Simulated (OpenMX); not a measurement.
The system is YN.

```
Y N
1.0
     3.35489    0.00000    0.00000
    -1.67744    2.90542    0.00000
     0.00000    0.00000    3.05272
Y N
1 1
Direct
  0.66667 0.33333 0.00000
  0.33333 0.66667 0.50000
```

The cell was built by a generator and needn't be a form met in nature.

Base run:

```yaml
Program: OpenMX 3.8.5
Functional: PBE
Potentials_or_basis: OpenMX 2013 PBE set, Y8.0-s3p2d2, N6.0-s2p2d1, grid cutoff 400 Ry
k_mesh: 7 × 7 × 7
Occupations: fermi-dirac, width 0.05 eV
Spin: no spin polarisation
```

Its results: band gap on the k mesh 0.27 eV, direct; pressure 1.7 GPa; largest force 0.029 eV/Å.

Task: The run is repeated on the same cell with these changes: dispersion from none to D3. What comes out?

Result: Band gap on the k mesh 0.27 eV, direct; pressure -0.8 GPa; largest force 0.029 eV/Å.

Dispersion adds attraction, which lowers the pressure at fixed volume and, as a term added to the energy, leaves the levels alone.

Caveats: an odd mesh through Γ misses points on the zone boundary, where band edges often lie; the basis of atomic orbitals isn't converged, which shifts pressures, moduli and gaps.

Not every run made on this cell is shown here.

Wall times with 2 atoms in the input: PBE+D3 single point, 1.7 min; PBE single point, 1.7 min. They ran on one thread of Arm Neoverse V1. This isn't a like-for-like benchmark. The hosts were shared, so the times are rough.
